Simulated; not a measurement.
**What a trial cell of SnSb2 relaxes into**

Computed with DFT PBE, scalar-relativistic, plane waves, PAW. Cutoff 420 eV, Γ-centred k mesh, Gaussian smearing, no spin polarisation in the final step.

The start puts SnSb2 on the sites of a reported ZrH2 cell (I4/mmm, No. 139), with Sn in place of Zr, Sb in place of H, at a guessed volume.

```
Sn Sb
1.0
    -2.50104    2.50104    3.16112
     2.50104   -2.50104    3.16112
     2.50104    2.50104   -3.16112
Sn Sb
1 2
Cartesian
  0.0000 0.0000 0.0000
  0.0000 2.5010 1.5806
  2.5010 0.0000 1.5806
```

Cell and atoms relax at zero pressure; the relaxation can't lower the symmetry of the start. After a coarse first stage the cell is made exact in the group found at 0.06 Å.

Energies over the elements count from the elements' standard structures at the same level, with no empirical corrections.

(1) What does it relax into?

(2) What are its volume, energy, density and gap?

## Answers

(1) It keeps I4/mmm (No. 139), but not the shape of the type it started on. Conventional cell: a = 5.640 Å, c = 6.159 Å. Sn has 8 Sb at 3.21 Å; Sb has 2 Sb at 3.08 Å, 4 Sn at 3.21 Å and 4 Sb at 3.99 Å.

```cif
data_structure
_symmetry_space_group_name_H-M 'I4/mmm'
_symmetry_Int_Tables_number 139
_cell_length_a 5.6405
_cell_length_b 5.6405
_cell_length_c 6.1593
_cell_angle_alpha 90.000
_cell_angle_beta 90.000
_cell_angle_gamma 90.000
_cell_volume 195.96
loop_
_atom_site_label
_atom_site_type_symbol
_atom_site_symmetry_multiplicity
_atom_site_Wyckoff_symbol
_atom_site_fract_x
_atom_site_fract_y
_atom_site_fract_z
_atom_site_occupancy
Sn1 Sn 2 a 0.00000 0.00000 0.00000 1
Sb1 Sb 4 d 0.00000 0.50000 0.25000 1
```

(2) The volume per atom is 32.66 Å³, the density is 6.14 g/cm³ and the energy over the elements is 0.24 eV/atom. The gap on the 12×12×12 mesh is 0 eV (a metal).

The final run used a 12×12×12 mesh on its 3-atom cell and 0.10 eV smearing. For metals, differences of a few meV/atom aren't resolved. Spin–orbit coupling is left out. A structure relaxed within its symmetry needn't be a true minimum.

Cost: 3 runs of about 2.4 core-minutes in all, on Intel Xeon 6975P-C (Granite Rapids) (shared hosts).